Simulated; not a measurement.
Calculated 181Ta nuclear quadrupole resonance for Ta3N5

Cell: a refined structure from the COD whose atoms were relaxed with PBE, the cell held.

Space group Cmcm (No. 63); a = 3.8862, b = 10.2118, c = 10.2624 Å.

```
site  Wyckoff  site symmetry       x       y       z
 Ta1       4c            m2m  0.5000  0.6983  0.2500
 Ta3       8f            m..  0.5000  0.6337  0.5597
  N7       4c            m2m  0.5000  0.2637  0.2500
  N9       8f            m..  0.5000  0.5470  0.1200
 N13       8f            m..  0.5000  0.8095  0.0734
```

One atom of each set is listed; the run and its k-mesh use a cell of 16 atoms with edges of 5.46, 5.46, 10.26 Å.

Method: Kohn–Sham DFT, LDA, plane waves and PAW, scalar-relativistic, 420 eV cutoff, Γ-centred 8×8×3 k-points, Fermi–Dirac smearing 0.02 eV.

181Ta: I = 7/2, Q = 3170 mb (year-2017 value). Static lattice, zero field.

Task: At which frequencies do the 181Ta NQR lines lie?

Result: For I = 7/2 and η = 0 the lines are |C_Q|/14 times 1, 2 and 3; η shifts the lowest up most. At large η the states mix, and weaker lines appear at sums of the main ones; lines under 5 % of the strongest are left out.

| site | atoms | V_zz (10²¹ V/m²) | C_Q (MHz) | η | line frequencies (MHz) |
| --- | --- | --- | --- | --- | --- |
| Ta1 | 2 | -8.88 | -681 | 0.02 | 48.7, 97.2, 145.9 |
| Ta3 | 4 | 10.82 | 829 | 0.62 | 108.0, 112.7, 170.5, 220.6 |

At this cell the LDA pressure is -6 GPa, so with LDA the cell would shrink if it were relaxed. Without spin–orbit coupling the gradients at and beside Ta can be off by some per cent, at some sites by more.

Time and hardware: the run behind this (16 atoms in its input) needed 15 s of wall time on 4 threads of Arm Neoverse V2, with a peak memory of 0.99 GiB. Launch command: `dft run input.yaml --threads 4 --pin off --max-ram 8192MiB --backend cpu --events-out ev --progress --plain --runs-dir out`. The host was shared with other jobs. The program was a development build.
